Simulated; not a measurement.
The system is GaF.

```xyz
2
Lattice="0.0000 2.5770 2.5770 2.5770 0.0000 2.5770 2.5770 2.5770 0.0000" Properties=species:S:1:pos:R:3 pbc="T T T"
Ga    1.2885    1.2885    1.2885
F     0.0000    0.0000    0.0000
```

The cell was built by a generator and needn't be a form met in nature.

* Program: an electronic-structure code
* Task: relaxation of cell and atoms
* Functional: HF
* Potentials or basis: built-in PAW
* Cutoff: 420 eV (not typed: the program's choice for these potentials)
* k mesh: 5 × 5 × 5
* Occupations: fermi-dirac, width 0.05 eV
* Spin: no spin polarisation

At the start: volume 17.11 Å³/atom.

Q: How do energy, volume and symmetry change on relaxing?

A: It ends after 12 steps and the volume is 26.41 Å³/atom (+54.3 %); space group F-43m (No. 216, to 0.05 Å).

Step by step:
```
step  energy change (eV)  largest force (eV/Å)  volume (Å³)
   1              0.0000                0.0000        34.23
   2             -0.5110                0.0000        39.48
   3             -0.7340                0.0000        45.15
   4             -0.7494                0.0000        47.42
   5             -0.7496                0.0000        47.31
   6             -0.8260                0.0000        47.31
   7             -0.8527                0.0000        49.48
   8             -0.8643                0.0000        52.63
   9             -0.8636                0.0000        53.11
  10             -0.8696                0.0000        53.11
  11             -0.8700                0.0000        52.81
  12             -0.8696                0.0000        52.81
```

Final structure:
```cif
data_structure
_symmetry_space_group_name_H-M 'P 1'
_symmetry_Int_Tables_number 1
_cell_length_a 4.2113
_cell_length_b 4.2113
_cell_length_c 4.2113
_cell_angle_alpha 60.000
_cell_angle_beta 60.000
_cell_angle_gamma 60.000
_cell_volume 52.81
loop_
_atom_site_label
_atom_site_type_symbol
_atom_site_fract_x
_atom_site_fract_y
_atom_site_fract_z
_atom_site_occupancy
Ga1 Ga 0.25000 0.25000 0.25000 1
F1 F 0.00000 0.00000 0.00000 1
```

Caveat: the k mesh is coarse (spacing up to 0.42 Å⁻¹), so the values aren't converged, least of all with exact exchange; the volume moved by over 15 %; the plane-wave basis is chosen anew once the cell has moved, so the energies of steps on either side of that aren't comparable; the PAW data sets come from PBE, with cores solved anew for the run's functional, which leaves a small shift of forces and pressure.

Cost: the HF cell relaxation behind this (2 atoms in its input) took 94 s on one NVIDIA H100 GPU, with 2 threads of AMD EPYC 7R13 (Zen 3). The host was shared, and the program was a development build.
